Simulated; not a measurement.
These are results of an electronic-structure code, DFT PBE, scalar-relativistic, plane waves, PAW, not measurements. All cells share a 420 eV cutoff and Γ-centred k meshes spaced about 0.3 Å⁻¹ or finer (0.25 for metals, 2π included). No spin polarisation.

Temperature and zero-point effects are left out.

Two relaxed structures of BiMo₃:

A.

```xyz
4
Lattice="3.1770 0.0000 0.0000 0.0000 3.1770 0.0000 0.0000 0.0000 7.3919" Properties=species:S:1:pos:R:3 pbc="T T T"
Bi    0.0000    0.0000    3.6960
Mo    1.5885    1.5885    5.8772
Mo    1.5885    1.5885    1.5148
Mo    0.0000    0.0000    0.0000
```

B.

```xyz
8
Lattice="5.1977 0.0000 0.0000 0.0000 5.1977 0.0000 0.0000 0.0000 5.1977" Properties=species:S:1:pos:R:3 pbc="T T T"
Bi    0.0000    0.0000    0.0000
Bi    2.5989    2.5989    2.5989
Mo    1.2994    0.0000    2.5989
Mo    3.8983    0.0000    2.5989
Mo    0.0000    2.5989    1.2994
Mo    0.0000    2.5989    3.8983
Mo    2.5989    3.8983    0.0000
Mo    2.5989    1.2994    0.0000
```

Question: Which form is favoured at zero pressure, and by what margin per atom?

Answer: They are level within the accuracy (3 meV/atom apart, with B the lower in these runs). A has space group P4/mmm (No. 123), 18.7 Å³/atom and no gap on its mesh; B has the A15 type, space group Pm-3n (No. 223), 17.6 Å³/atom and no gap. Counting all near atoms (those within 1.25 times the shortest distance at each site; a plus sign parts nearer from farther groups; a slash parts the counts of unlike sites), A has Bi 12+2, Mo 8+4/4+9 and B has Bi 12, Mo 2+12. Even the lower one lies +0.51 eV/atom against the reference forms of the elements (uncorrected), so neither is stable at this level. Both come from trial cells of a structure search.

For metals, differences of a few meV/atom aren't resolved. These runs have no spin–orbit coupling, which can matter for Bi. Trial moments fell under 0.15 μB along the way in P4/mmm and Pm-3n; another start might hold them. With atoms moved at random, B came back. A had no clear such test and can be a saddle point.

Wall time of the runs, where recorded: PBE single point (2 runs, 4 to 8 atoms), 22 to 26 s each on one thread; PBE cell relaxation (2 runs, 4 to 8 atoms), 86 s to 2.1 min each on one thread; PBE phonon run, 1.9 min on 3 threads. They ran on Intel Xeon at 2.7 GHz. Launch command of the longest: `dft run input.yaml --threads 1 --pin off --max-ram 2560MiB --backend cpu --events-out ev --progress --plain --runs-dir out`. This isn't a like-for-like benchmark. The hosts were shared with other jobs. The program was a development build.
